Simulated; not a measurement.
All numbers below come from DFT PBE, scalar-relativistic, plane waves, PAW. All cells share a 420 eV cutoff and Γ-centred k meshes spaced about 0.3 Å⁻¹ or finer (0.25 for metals, 2π included). No spin polarisation in the final relaxations.

Temperature and zero-point effects are left out. All come from trial cells, and lower structures may exist.

Question: Which of these relaxed structures of Hf5Cl2 is the lowest in energy?
A.

```cif
data_structure
_symmetry_space_group_name_H-M 'R-3m:H'
_symmetry_Int_Tables_number 166
_cell_length_a 3.2795
_cell_length_b 3.2795
_cell_length_c 53.3373
_cell_angle_alpha 90.000
_cell_angle_beta 90.000
_cell_angle_gamma 120.000
_cell_volume 496.79
loop_
_atom_site_label
_atom_site_type_symbol
_atom_site_symmetry_multiplicity
_atom_site_Wyckoff_symbol
_atom_site_fract_x
_atom_site_fract_y
_atom_site_fract_z
_atom_site_occupancy
Hf1 Hf 6 c 0.33333 0.66667 0.90616 1
Hf2 Hf 3 a 0.00000 0.00000 0.00000 1
Hf3 Hf 6 c 0.66667 0.33333 0.95161 1
Cl1 Cl 6 c 0.00000 0.00000 0.87236 1
```

B.

```cif
data_structure
_symmetry_space_group_name_H-M 'P6_3/mmc'
_symmetry_Int_Tables_number 194
_cell_length_a 3.2939
_cell_length_b 3.2939
_cell_length_c 35.2631
_cell_angle_alpha 90.000
_cell_angle_beta 90.000
_cell_angle_gamma 120.000
_cell_volume 331.33
loop_
_atom_site_label
_atom_site_type_symbol
_atom_site_symmetry_multiplicity
_atom_site_Wyckoff_symbol
_atom_site_fract_x
_atom_site_fract_y
_atom_site_fract_z
_atom_site_occupancy
Hf1 Hf 4 f 0.33333 0.66667 0.11015 1
Hf2 Hf 2 c 0.33333 0.66667 0.25000 1
Hf3 Hf 4 e 0.00000 0.00000 0.17845 1
Cl1 Cl 4 f 0.66667 0.33333 0.05921 1
```

C.

```cif
data_structure
_symmetry_space_group_name_H-M 'P-3m1'
_symmetry_Int_Tables_number 164
_cell_length_a 3.2531
_cell_length_b 3.2531
_cell_length_c 17.9641
_cell_angle_alpha 90.000
_cell_angle_beta 90.000
_cell_angle_gamma 120.000
_cell_volume 164.64
loop_
_atom_site_label
_atom_site_type_symbol
_atom_site_symmetry_multiplicity
_atom_site_Wyckoff_symbol
_atom_site_fract_x
_atom_site_fract_y
_atom_site_fract_z
_atom_site_occupancy
Hf1 Hf 2 d 0.66667 0.33333 0.28166 1
Hf2 Hf 1 a 0.00000 0.00000 0.00000 1
Hf3 Hf 2 d 0.66667 0.33333 0.85633 1
Cl1 Cl 2 d 0.33333 0.66667 0.38333 1
```

Answer: B. It has space group P6_3/mmc (No. 194); the next, A, with space group R-3m (No. 166), lies 29 meV/atom higher. Counting Hf atoms around Cl (those within 1.25 times the shortest such distance or 1.15 times the sum of covalent radii, 1.27 where that leaves under three), the lowest and the next both have Cl 3.

These runs have no spin–orbit coupling, which can matter for Hf. With atoms moved at random, P6_3/mmc and P-3m1 came back. Without a clear test, and held by symmetry: R-3m. Some structure types and database cells were kept out of the candidates from the start, so a known form may be missing.

Time and hardware: 6 of the runs behind this (PBE cell relaxation; inputs of 7 to 14 atoms) needed 14 s to 11 min of wall time each (median 2.1 min), on one thread of Intel Xeon 6975P-C (Granite Rapids). Launch command: `dft run input.yaml --threads 1 --pin off --max-ram 2560MiB --backend cpu --events-out ev --progress --plain --runs-dir out`. The hosts were shared, and the program was a development build.
